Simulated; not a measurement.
**Zone-centre phonons of HgTe₂ at 8 GPa: input and output**

Theory: DFT PBE, scalar-relativistic, plane waves, PAW.

Launched with:
```bash
dft run input.yaml --threads 2 --pin off --max-ram 6144MiB --backend cpu --events-out ev --progress --plain --runs-dir out
```

Input (bare energies are in eV):
```yaml
crystal:
  lattice:
    - [2.8309565921, -2.6105885627, -0.4178466803]
    - [2.8309565921, 2.6105885627, -0.4178466803]
    - [-2.0859291952, 0.0, 5.5978258918]
  atoms:
    - { symbol: Hg, position: [0.0, 0.0, 0.0] }
    - { symbol: Te, position: [0.5750772446, 0.5750772446, 0.3000195131] }
    - { symbol: Te, position: [0.4249227554, 0.4249227554, 0.6999804869] }
basis:
  ecutwfc: 420
kpoints:
  mp_grid: { grid: [12, 12, 8] }
hamiltonian:
  xc: pbe
scf:
  occupations: { method: fermi_dirac, width: 0.15 }
output:
  eigenvalues: true
phonons:
  method: dfpt
  eigenvectors: true
```

The end of the output:
```
--- Phonons (Γ-DFPT): 6 representative perturbations + reference, on 320 of 1152 k-points (Σ response iterations 18) ---
  k mesh reduced under 2 symmetry operations, with k and −k counted as one. Each operation leaves every solved displacement unchanged or reverses it
  ASR residual: 2.070e-4 → 0.000e0 eV/Å²; symmetrization residual: 3.440e-5 eV/Å²
  ASR residual per site (eV/Å²): 2.07e-4 1.87e-4 1.87e-4
  Γ frequencies (cm⁻¹): 0.00 0.00 0.00 38.75 52.24 75.37 91.44 119.33 124.56
  non-analytic LO–TO correction: not included (Born effective charges unavailable; polar crystals: no LO–TO splitting at Γ)
```

It took 4.6 min on 2 threads of Arm Neoverse V1 (shared host), peak memory 2.4 GiB.

The cell was built by swapping an element in a database structure (itself possibly hypothetical) and relaxing; it need not be the stable form of this composition. In a metal, frequencies and elastic constants depend on the k mesh and the smearing, soft modes and shear constants most. Spin–orbit coupling is left out, which can shift energies with elements as heavy as these.